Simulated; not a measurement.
The elements of this relaxed trial crystal are hidden behind letters.

```
lattice vectors (Å)
   3.9144    0.0000    0.0000
  -1.9572    3.3900    0.0000
   0.0000    0.0000    7.6366
fractional positions
X 0.0000 0.0000 0.0000
Z 0.6667 0.3333 0.3133
Z 0.3333 0.6667 0.6867
Q 0.6667 0.3333 0.5918
Q 0.3333 0.6667 0.4082
```

All numbers below come from DFT PBE, scalar-relativistic, plane waves, PAW. Cutoff 420 eV, Γ-centred 12×12×6 mesh (5-atom cell), Gaussian smearing of 0.10 eV, no spin polarisation.

| Item | Value |
| --- | --- |
| Space group | P-3m1 (No. 164) |
| Conventional cell | a = 3.914 Å, c = 7.637 Å |
| Volume per atom | 20.27 Å³ |
| Density | 6.36 g/cm³ |
| Energy over the elements | −0.41 eV/atom |
| Gap on the 12×12×6 mesh of the 5-atom cell | 0 eV (a metal) |

Energies are uncorrected and count from the elements' standard states at the same level.

Task: X is a d-block element of period 5, Z is a p-block element of period 5 and Q is a p-block element of period 2. Which elements are they?

Result: X = Cd, Z = Sb, Q = O, so the formula is CdSb2O2. Density times volume gives a mean mass of 6.36 × 20.27/1.6605 = 77.6 u per atom, and this set has 77.6 u. Around Cd lie 6 Sb at 3.29 Å; Sb is surrounded by 1 O at 2.13 Å, 3 O at 2.37 Å and 3 Cd at 3.29 Å; around O lie 1 Sb at 2.13 Å, 3 Sb at 2.37 Å and 3 O at 2.66 Å. Other sets within the hints have nearly the same mass, so mass alone doesn't settle it; this one was computed.

Spin–orbit coupling, which can matter for Sb, is left out. A structure relaxed within its symmetry needn't be a true minimum. Another cell of CdSb2O2 relaxed alike, in P4/mbm, lies 70 meV/atom lower, so this cell isn't the stable form at this level.

Wall time of the runs, where recorded: PBE single point (5 atoms), 7.3 s; PBE cell relaxation (3 runs, 5 to 10 atoms), 78 s to 5.7 min each. They ran on one thread of Arm Neoverse V1. Launch command: `dft run input.yaml --threads 1 --pin off --max-ram 2560MiB --backend cpu --events-out ev --progress --plain --runs-dir out`. The times give a sense of scale, and aren't a controlled comparison. The hosts were shared with other jobs. The program was a development build.
